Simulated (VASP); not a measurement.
# Ti: energy along a vibration (SMASS = -2)

Ti, P4/nmm (no. 129), 2 atoms in the cell. PBE, energy along a line of displacements; PAW potentials Ti_sv (PBE set).

Space group without the displacement: Fm-3m (no. 225); Mode: longitudinal mode at X; Step along the mode (Å): 0.01.

## Input

INCAR:
```
ALGO = Normal
EDIFF = 1E-7
ENCUT = 420
GGA = PE
IBRION = 0
ISMEAR = 1
ISYM = 0
IWAVPR = 11
KPAR = 2
LASPH = T
LCHARG = F
LREAL = F
LWAVE = F
NELMIN = 4
NSW = 9
POTIM = 1
PREC = Accurate
SIGMA = 0.15
SMASS = -2
```

KPOINTS:
```
Automatic mesh
0
Gamma
  13 13 10
  0 0 0
```

POSCAR:
```
Ti
1.0
    2.0300000000      2.0300000000      0.0000000000
   -2.0300000000      2.0300000000      0.0000000000
    0.0000000000      0.0000000000      4.0600000000
Ti
2
Direct
    0.0000000000      0.0000000000     -0.0049261084
    0.5000000000      0.5000000000      0.5049261084

    0.0000000000   0.0000000000   0.0050000000
    0.0000000000   0.0000000000  -0.0050000000
```

Commands:
```
cat potpaw_PBE.64/Ti_sv/POTCAR > POTCAR
mpirun -np 2 vasp_std > vasp.out
```

## Result

- Harmonic frequency (THz, negative if unstable): 7.29
- Force constant (eV/Å²): 5.21
- Cubic term (eV/Å³): 0.0
- Quartic term (eV/Å⁴): -1

Energy along the mode:

| Displacement (Å) | Energy (meV) |
|---|---|
| -0.040 | 4.163 |
| -0.030 | 2.343 |
| -0.020 | 1.042 |
| -0.010 | 0.260 |
| 0.000 | 0.000 |
| 0.010 | 0.260 |
| 0.020 | 1.042 |
| 0.030 | 2.343 |
| 0.040 | 4.163 |

OSZICAR:
```
N       E                     dE             d eps       ncg     rms          rms(c)
DAV:   1     0.223223273747E+03    0.22322E+03   -0.11781E+04 27072   0.163E+03
DAV:   2     0.474576393924E+01   -0.21848E+03   -0.21713E+03 28088   0.456E+02
DAV:   3    -0.168194718768E+02   -0.21565E+02   -0.21378E+02 53360   0.125E+02
DAV:   4    -0.174207533286E+02   -0.60128E+00   -0.60110E+00 27720   0.203E+01
DAV:   5    -0.174503960054E+02   -0.29643E-01   -0.29642E-01 44392   0.330E+00    0.122E+01
DAV:   6    -0.155186690372E+02    0.19317E+01   -0.68930E+00 32536   0.315E+01    0.319E+00
DAV:   7    -0.155066019761E+02    0.12067E-01   -0.71442E-01 40872   0.750E+00    0.198E+00
DAV:   8    -0.155357794516E+02   -0.29177E-01   -0.20497E-01 32800   0.595E+00    0.666E-01
DAV:   9    -0.155279649218E+02    0.78145E-02   -0.53869E-02 36024   0.287E+00    0.197E-01
DAV:  10    -0.155275329859E+02    0.43194E-03   -0.66905E-03 39728   0.114E+00    0.870E-02
DAV:  11    -0.155275966270E+02   -0.63641E-04   -0.33170E-04 29808   0.222E-01    0.469E-02
DAV:  12    -0.155275820045E+02    0.14622E-04   -0.89965E-05 36712   0.858E-02    0.141E-02
[... left out ...]
DAV:   1    -0.155251291173E+02    0.42712E-02   -0.23122E-01 33488   0.121E+01    0.838E-02
DAV:   2    -0.155276456889E+02   -0.25166E-02   -0.25524E-02 29216   0.167E+00    0.583E-02
DAV:   3    -0.155276150906E+02    0.30598E-04   -0.45825E-04 37800   0.257E-01    0.432E-02
DAV:   4    -0.155275780092E+02    0.37081E-04   -0.30587E-04 33536   0.263E-01    0.996E-03
DAV:   5    -0.155275794586E+02   -0.14494E-05   -0.43773E-05 32416   0.783E-02    0.366E-03
DAV:   6    -0.155275798071E+02   -0.34849E-06   -0.64324E-06 46280   0.374E-02    0.437E-03
DAV:   7    -0.155275795926E+02    0.21450E-06   -0.25618E-06 36480   0.238E-02    0.108E-03
DAV:   8    -0.155275795301E+02    0.62489E-07   -0.20831E-07 16016   0.103E-02
      9 T=   960. E= -.15403519E+02 F= -.15527580E+02 E0= -.15528639E+02  EK= 0.12406E+00 SP= 0.00E+00 SK= 0.00E+00
```

VASP 6.6.1 took 1503 s on 2 cores (AMD EPYC 7R43 (Zen 3)), a shared host.
